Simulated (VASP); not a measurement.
Runs of VASP 6.6.1 on ZrO2. The cell holds a slab with vacuum, 3 atoms: a = 3.131 Å, b = 3.131 Å, c = 29.691 Å, α = 90.00°, β = 90.00°, γ = 120.00°. The cell was built by a generator and needn't be a form met in nature.

```csv
level,potentials or basis,k mesh,exchange at q = 0,grid for exact exchange (PRECFOCK),screening parameter,gap on the mesh (eV),largest force (eV/Å)
PBE,"VASP PAW PBE potentials, release 64 (Zr_sv, O)",12 × 12 × 1,-,-,-,1.72,(b)
r2SCAN,"VASP PAW PBE potentials, release 64 (Zr_sv, O)",12 × 12 × 1,-,-,-,2.13,0.02
LDA,"VASP PAW LDA potentials, release 64 (Zr_sv, O)",12 × 12 × 1,-,-,-,(c),(a)
HSE06,"VASP PAW PBE potentials, release 64 (Zr_sv, O)",6 × 6 × 1,truncated,Normal,0.2079 1/A,3.15,0.31
```

Alike in all rows: task single point; no spin polarisation; cell as given; cutoff (eV) 520; smearing gaussian 0.01 eV.

Estimate the missing entries.

(a) 0.32; (b) 0.34; (c) 1.60.

Caveats: the PAW data sets were made with another functional, which shifts forces and pressure a little (some runs).

A k mesh can miss the band edges, and the runs leave out spin-orbit coupling on Zr.

Not every run made on this cell is shown here.

Wall time of the runs with 3 atoms in the input: PBE single point, 86 s; LDA single point, 2 min; r2SCAN single point, 4.4 min; HSE06 single point, 33 min. They ran on one MPI rank of Intel Xeon 6975P-C (Granite Rapids). The times give a sense of scale, and aren't a controlled comparison. The hosts were shared, so the times are rough.
